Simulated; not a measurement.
AlN, before and after

A trial structure of AlN was built thus: species swapped into a database cell of SbRh (Pnma, No. 62), with Al on the Sb sites and N on the Rh sites. The dimensions are guesses.

start.cif

```cif
data_structure
_symmetry_space_group_name_H-M 'Pnma'
_symmetry_Int_Tables_number 62
_cell_length_a 5.0015
_cell_length_b 3.2570
_cell_length_c 5.3216
_cell_angle_alpha 90.000
_cell_angle_beta 90.000
_cell_angle_gamma 90.000
_cell_volume 86.69
loop_
_atom_site_label
_atom_site_type_symbol
_atom_site_symmetry_multiplicity
_atom_site_Wyckoff_symbol
_atom_site_fract_x
_atom_site_fract_y
_atom_site_fract_z
_atom_site_occupancy
Al1 Al 4 c 0.80500 0.75000 0.59000 1
N1 N 4 c 0.99000 0.75000 0.19200 1
```

Computed with DFT PBE, scalar-relativistic, plane waves, PAW. Cutoff 420 eV, Gaussian smearing, Γ-centred meshes. Cell and atoms relax first on a coarse mesh, the cell is then made exact in the group found at 0.06 to 0.08 Å, and last on a converged mesh; the steps can't lower the symmetry of their start. No spin polarisation.

end.cif

```cif
data_structure
_symmetry_space_group_name_H-M 'Fm-3m'
_symmetry_Int_Tables_number 225
_cell_length_a 4.0705
_cell_length_b 4.0705
_cell_length_c 4.0705
_cell_angle_alpha 90.000
_cell_angle_beta 90.000
_cell_angle_gamma 90.000
_cell_volume 67.45
loop_
_atom_site_label
_atom_site_type_symbol
_atom_site_symmetry_multiplicity
_atom_site_Wyckoff_symbol
_atom_site_fract_x
_atom_site_fract_y
_atom_site_fract_z
_atom_site_occupancy
Al1 Al 4 a 0.00000 0.00000 0.00000 1
N1 N 4 b 0.50000 0.00000 0.00000 1
```

The symmetry goes from Pnma (No. 62) to Fm-3m (No. 225), and the primitive cell from 8 to 2 atoms. The end has the rock salt type. The volume per atom shrinks by 22.2 %, from 10.8 to 8.4 Å³. The shortest distance goes from 2.18 Å (Al–N) to 2.04 Å (Al–N). The end is written in a standard setting, so origin, axes and order of atoms can differ from the start's.

```yaml
Volume_per_atom: 8.43 Å³
Density: 4.04 g/cm³
Energy_over_the_elements: −1.200 eV/atom
Gap_on_the_10×10×10_mesh_of_the_2-atom_cell: 4.44 eV
```

Energies over the elements count from the elements' standard structures at the same level (N₂ as a molecule), with no fitted energy shifts.

The last run used Gaussian smearing of 0.02 eV. Symmetry constrained the relaxation, so the result can be a saddle point. Another cell of the same search, in F-43m, lies 147 meV/atom lower, so this cell isn't the stable form at this level.

Time and hardware: 4 of the runs behind this (inputs of 2 to 8 atoms; 1 unconverged or failed) lasted 1.5 to 30 s of wall time each, on one thread of Arm Neoverse V1. Launch command: `dft run input.yaml --threads 1 --pin off --max-ram 2560MiB --backend cpu --events-out ev --progress --plain --runs-dir out`. The hosts were shared with other jobs. The program was a development build.
